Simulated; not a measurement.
**Structure relaxation of K2MgF4**

All numbers below come from DFT PBE, scalar-relativistic, plane waves, PAW. Cutoff 420 eV, Γ-centred k mesh, Gaussian smearing, no spin polarisation in the final step.

The start puts K2MgF4 on the sites of a reported Cu2HgI4 cell (P-42m, No. 111), with Mg in place of Hg, K in place of Cu, F in place of I, at a guessed volume.

```
CELL_PARAMETERS angstrom
4.71221 0.00000 0.00000
0.00000 4.71221 0.00000
0.00000 0.00000 4.75484
ATOMIC_POSITIONS crystal
K 0.00000 0.50000 0.50000
K 0.50000 0.00000 0.50000
Mg 0.00000 0.00000 0.00000
F 0.25500 0.25500 0.27500
F 0.25500 0.74500 0.72500
F 0.74500 0.74500 0.27500
F 0.74500 0.25500 0.72500
```

Steps on the 4×4×4 mesh (7 atoms). 12 of 17 steps are shown, and the free energy counts from the last. Trial steps that were taken back and renewals of the plane-wave basis can be among the rows.

| step | ΔF (meV/atom) | V (Å³/atom) | P (GPa) | largest force component (eV/Å) |
| --- | --- | --- | --- | --- |
| 1 | 1398.3 | 15.08 | 37.21 | 6.532 |
| 2 | 544.5 | 17.10 | 12.84 | 3.057 |
| 4 | 168.2 | 20.20 | 0.77 | 0.138 |
| 5 | 166.8 | 20.28 | -0.20 | 0.166 |
| 7 | 90.6 | 20.19 | 4.95 | 0.031 |
| 8 | 51.5 | 22.03 | 2.68 | 0.039 |
| 10 | 19.2 | 23.93 | 1.03 | 0.038 |
| 11 | 14.0 | 24.57 | 0.41 | 0.019 |
| 13 | 5.9 | 25.14 | 0.02 | 0.017 |
| 14 | 3.1 | 25.15 | -0.18 | 0.007 |
| 16 | 1.4 | 24.68 | -0.15 | 0.009 |
| 17 | 0.0 | 24.68 | -0.02 | 0.009 |

A final relaxation ran on a 4×4×6 mesh. The relaxed crystal, P-42m (No. 111):

Space group P-42m (No. 111). a = 6.273 Å, b = 6.273 Å, c = 4.295 Å, α = 90.00°, β = 90.00°, γ = 90.00°
```
atom site symmetry x y z
   K    2f      222.  0.0000  0.5000  0.5000
  Mg    1a      -42m  0.0000  0.0000  0.0000
   F    4n       ..m  0.1866  0.1866  0.2141
```

| Quantity | Value |
| --- | --- |
| Volume per atom | 24.14 Å³ |
| Density | 1.75 g/cm³ |
| Energy over the elements | -2.990 eV/atom |
| Gap on the 4×4×6 mesh | 5.59 eV |

Formation energies are uncorrected and refer to the elements' standard structures at the same level (F₂ as a molecule).

The final run used a 4×4×6 mesh on its 7-atom cell and 0.02 eV smearing.

A structure relaxed within its symmetry needn't be a true minimum.

Cost: 3 runs of about 6 core-minutes in all, on Arm Neoverse V1 (shared hosts).